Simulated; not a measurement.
Free-standing sheet of HfS2 (a trial structure of the 1H type), cell area 10.687 Å²:

```
CELL_PARAMETERS angstrom
3.51280 0.00000 0.00000
-1.75640 3.04217 0.00000
0.00000 0.00000 32.00000
ATOMIC_POSITIONS crystal
Hf 0.00000 0.00000 0.50000
S 0.33333 0.66667 0.54906
S 0.33333 0.66667 0.45094
```

The calculation used DFT PBE+D3(BJ), scalar-relativistic, plane waves, PAW. Cutoff 420 eV; k points 9×9×1 on the computed 3-atom cell (Γ-centred); Gaussian smearing, width 0.02 eV; no spin polarisation. The sheet is isolated along c (Coulomb cut-off).

In an external field along +c, atoms held, its energy changes by -5.979 meV a cell at +0.2 V/Å and by -5.979 meV at −0.2 V/Å.

Q: What dipole and polarisability along c does the sheet have?

A: ΔE = −pF − αF²/2. The odd part gives p = −[ΔE(+F) − ΔE(−F)]/(2F) = 0.0000 e·Å a cell (none within the accuracy). The even part gives α = −[ΔE(+F) + ΔE(−F)]/F² = 0.2989 e·Å²/V.

Q: What thickness does that polarisability stand for?

A: α/(ε0·A) = 0.2989 × 180.95/10.687 = 5.06 Å. For a slab of thickness t and dielectric constant ε this equals t(1 − 1/ε), so it is the thickness over which the sheet would screen the field wholly.

Q: Predict the energy change at +0.35 V/Å.

A: −p·0.35 − α·0.35²/2 = -18.31 meV; the calculation gives -18.31 meV, so the response is still linear.

Spin-orbit coupling is left out, which matters for the bands of heavy elements.

Wall time of the runs with 3 atoms in the input: PBE+D3(BJ) single point (3 runs), 17 to 18 s each on one thread (processor not recorded); PBE+D3(BJ) cell relaxation, 38 s on one thread of Intel Xeon 6975P-C (Granite Rapids). This isn't a like-for-like benchmark. Some hosts were shared, and the program was a development build.
